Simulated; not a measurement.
A relaxation computed with an electronic-structure code, from input to last step.

```yaml
crystal:
  lattice:
    - [5.3088825118, 0.0, 0.0]
    - [0.0, 5.3088825118, 0.0]
    - [0.0, 0.0, 5.3088825118]
  atoms:
    - { symbol: Mg, position: [0.0, 0.5, 0.5] }
    - { symbol: Mg, position: [0.5, 0.0, 0.5] }
    - { symbol: Mg, position: [0.5, 0.5, 0.0] }
    - { symbol: Sc, position: [0.5, 0.0, 0.0] }
    - { symbol: Sc, position: [0.0, 0.5, 0.0] }
    - { symbol: Sc, position: [0.0, 0.0, 0.5] }
    - { symbol: Sb, position: [0.0, 0.0, 0.0] }
basis:
  ecutwfc: 420
kpoints:
  mp_grid: { grid: [4, 4, 4] }
hamiltonian:
  xc: pbe
scf:
  occupations: { method: gaussian, width: 0.1 }
  lower_state_search: "off"
output:
  forces: true
  stress: true
  eigenvalues: true
relax:
  adjacent_minimum: "off"
  f_tol: 0.04
  max_steps: 70
  cell: { stress_tol: 0.4 }
```

```bash
dft run input.yaml --threads 1 --pin off --max-ram 2560MiB --backend cpu --events-out ev --progress --plain --runs-dir out
```

Computed with DFT PBE, scalar-relativistic, plane waves, PAW.

Of 7 frames 6 are shown, positions in Å and forces in eV/Å; the SCF threshold varies from step to step. Steps run on the plane waves of an earlier cell, with a Pulay correction in the pressure. The basis is chosen afresh for the last frame, the zero of the energies, and at times for earlier ones too; energy and pressure step there, also at an unchanged geometry. Here that happened at step 5 (-2 meV/atom, 0.2 GPa); the frames before carry an error of that size.

```xyz
7
Lattice="5.3089 0.0000 0.0000 0.0000 5.3089 0.0000 0.0000 0.0000 5.3089" Properties=species:S:1:pos:R:3:forces:R:3 pbc="T T T" step=1 free_energy_over_end_meV_per_atom=343.72 pressure_GPa=18.41
Mg    0.0000    2.6544    2.6544    0.0000    0.0000    0.0000
Mg    2.6544    0.0000    2.6544    0.0000    0.0000    0.0000
Mg    2.6544    2.6544    0.0000    0.0000    0.0000    0.0000
Sc    2.6544    0.0000    0.0000    0.0000    0.0000    0.0000
Sc    0.0000    2.6544    0.0000    0.0000    0.0000    0.0000
Sc    0.0000    0.0000    2.6544    0.0000    0.0000    0.0000
Sb    0.0000    0.0000    0.0000    0.0000    0.0000    0.0000
7
Lattice="5.5677 0.0000 0.0000 0.0000 5.5677 0.0000 0.0000 0.0000 5.5677" Properties=species:S:1:pos:R:3:forces:R:3 pbc="T T T" step=2 free_energy_over_end_meV_per_atom=91.24 pressure_GPa=7.45
Mg    0.0000    2.7838    2.7838    0.0000    0.0000    0.0000
Mg    2.7838    0.0000    2.7838    0.0000    0.0000    0.0000
Mg    2.7838    2.7838    0.0000    0.0000    0.0000    0.0000
Sc    2.7838    0.0000    0.0000    0.0000    0.0000    0.0000
Sc    0.0000    2.7838    0.0000    0.0000    0.0000    0.0000
Sc    0.0000    0.0000    2.7838    0.0000    0.0000    0.0000
Sb    0.0000    0.0000    0.0000    0.0000    0.0000    0.0000
7
Lattice="5.7751 0.0000 0.0000 0.0000 5.7751 0.0000 0.0000 0.0000 5.7751" Properties=species:S:1:pos:R:3:forces:R:3 pbc="T T T" step=3 free_energy_over_end_meV_per_atom=11.18 pressure_GPa=1.99
Mg    0.0000    2.8876    2.8876    0.0000    0.0000    0.0000
Mg    2.8876    0.0000    2.8876    0.0000    0.0000    0.0000
Mg    2.8876    2.8876    0.0000    0.0000    0.0000    0.0000
Sc    2.8876    0.0000    0.0000    0.0000    0.0000    0.0000
Sc    0.0000    2.8876    0.0000    0.0000    0.0000    0.0000
Sc    0.0000    0.0000    2.8876    0.0000    0.0000    0.0000
Sb    0.0000    0.0000    0.0000    0.0000    0.0000    0.0000
7
Lattice="5.8586 0.0000 0.0000 0.0000 5.8586 0.0000 0.0000 0.0000 5.8586" Properties=species:S:1:pos:R:3:forces:R:3 pbc="T T T" step=4 free_energy_over_end_meV_per_atom=2.76 pressure_GPa=0.33
Mg    0.0000    2.9293    2.9293    0.0000    0.0000    0.0000
Mg    2.9293    0.0000    2.9293    0.0000    0.0000    0.0000
Mg    2.9293    2.9293    0.0000    0.0000    0.0000    0.0000
Sc    2.9293    0.0000    0.0000    0.0000    0.0000    0.0000
Sc    0.0000    2.9293    0.0000    0.0000    0.0000    0.0000
Sc    0.0000    0.0000    2.9293    0.0000    0.0000    0.0000
Sb    0.0000    0.0000    0.0000    0.0000    0.0000    0.0000
7
Lattice="5.8586 0.0000 0.0000 0.0000 5.8586 0.0000 0.0000 0.0000 5.8586" Properties=species:S:1:pos:R:3:forces:R:3 pbc="T T T" step=5 free_energy_over_end_meV_per_atom=0.64 pressure_GPa=0.49
Mg    0.0000    2.9293    2.9293    0.0000    0.0000    0.0000
Mg    2.9293    0.0000    2.9293    0.0000    0.0000    0.0000
Mg    2.9293    2.9293    0.0000    0.0000    0.0000    0.0000
Sc    2.9293    0.0000    0.0000    0.0000    0.0000    0.0000
Sc    0.0000    2.9293    0.0000    0.0000    0.0000    0.0000
Sc    0.0000    0.0000    2.9293    0.0000    0.0000    0.0000
Sb    0.0000    0.0000    0.0000    0.0000    0.0000    0.0000
7
Lattice="5.8841 0.0000 0.0000 0.0000 5.8841 0.0000 0.0000 0.0000 5.8841" Properties=species:S:1:pos:R:3:forces:R:3 pbc="T T T" step=7 free_energy_over_end_meV_per_atom=0.00 pressure_GPa=0.07
Mg    0.0000    2.9420    2.9420    0.0000    0.0000    0.0000
Mg    2.9420    0.0000    2.9420    0.0000    0.0000    0.0000
Mg    2.9420    2.9420    0.0000    0.0000    0.0000    0.0000
Sc    2.9420    0.0000    0.0000    0.0000    0.0000    0.0000
Sc    0.0000    2.9420    0.0000    0.0000    0.0000    0.0000
Sc    0.0000    0.0000    2.9420    0.0000    0.0000    0.0000
Sb    0.0000    0.0000    0.0000    0.0000    0.0000    0.0000
```

The start puts this composition into another compound's structure type, which needn't suit it. The cell swells from 21.4 to 29.1 Å³ an atom, so the end can be far from any stable crystal. At the end the space group is Pm-3m (tolerance 0.05 Å).

The run took 41 s on 1 thread of Arm Neoverse V2 (shared host), peak memory 0.45 GiB.

The k mesh is coarse. Spin polarisation was left out, and a magnetic state may lie lower.